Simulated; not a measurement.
## Zn-67 NMR of the central transition in ZnH2SO5

Cell: a COD entry whose atoms were relaxed with PBE, the cell held.

```cif
data_ZnH2SO5
_symmetry_space_group_name_H-M 'C2/c'
_symmetry_Int_Tables_number 15
_cell_length_a 6.9250
_cell_length_b 7.5910
_cell_length_c 7.5030
_cell_angle_alpha 90.000
_cell_angle_beta 116.248
_cell_angle_gamma 90.000
loop_
_atom_site_label
_atom_site_type_symbol
_atom_site_symmetry_multiplicity
_atom_site_Wyckoff_symbol
_atom_site_fract_x
_atom_site_fract_y
_atom_site_fract_z
Zn Zn 4 c 0.2500 0.2500 0.0000
H H 8 f 0.0882 0.0364 0.7056
S S 4 e 0.5000 0.0942 0.7500
O9 O 8 f 0.5129 0.2050 0.5932
O13 O 8 f 0.6971 0.9790 0.8376
O17 O 4 e 0.5000 0.6124 0.7500
```

One atom of each set is listed; the run and its k-mesh use a cell of 18 atoms with edges of 5.14, 5.14, 7.50 Å.

Level of theory: DFT, r2SCAN, plane waves and PAW, scalar-relativistic, 500 eV cutoff, Γ-centred 5×5×4 k-points, Fermi–Dirac smearing 0.02 eV.

Zn-67 has I = 5/2 and Q = 122.0 mb (Pyykkö 2018); at 35.2 T its Larmor frequency is ν₀ = 94.0 MHz. Only the quadrupole interaction is simulated: positions count from each site's isotropic chemical shift, and J coupling is left out, as are shift anisotropy and dipolar coupling, which fast spinning averages.

Task: Simulate the second-order pattern (fast magic-angle spinning, Gaussian broadening 0.3 kHz) of site Zn (6 O at 2.06–2.18 Å).

Result: The calculation gives C_Q = 6.57 MHz and η = 0.91, so ν_Q = 0.986 MHz and the centre of gravity lies at -37.5 ppm (-3.52 kHz).

(offset (kHz), height): (-8.235, 0), (-7.858, 4), (-7.482, 14), (-7.105, 18), (-6.729, 19), (-6.352, 20), (-5.975, 21), (-5.599, 23), (-5.222, 26), (-4.846, 29), (-4.469, 48), (-4.092, 90), (-3.716, 100), (-3.339, 76), (-2.963, 56), (-2.586, 47), (-2.209, 41), (-1.833, 37), (-1.456, 34), (-1.080, 31), (-0.703, 29), (-0.326, 27), (0.050, 10), (0.427, 0)

At this cell the principal stresses reach 5 GPa in size with r2SCAN, which can matter for small gradients. The largest force is 0.6 eV/Å, so the atoms aren't at the calculated equilibrium and relaxing them would move these values. With these PAW files V_zz is typically within 2 to 3 % of all-electron values, but misses above 10 % occur on Zn. The entry's hydrogen positions were far off; the other atoms hardly move on relaxation.

The run behind this (18 atoms in its input) took 76 s of wall time on one thread of Arm Neoverse V1. The command was `dft run input.yaml --threads 1 --pin off --max-ram 3072MiB --backend cpu --events-out ev --progress --plain --runs-dir out`. The host was shared, so the time is rough. The program was a development build.
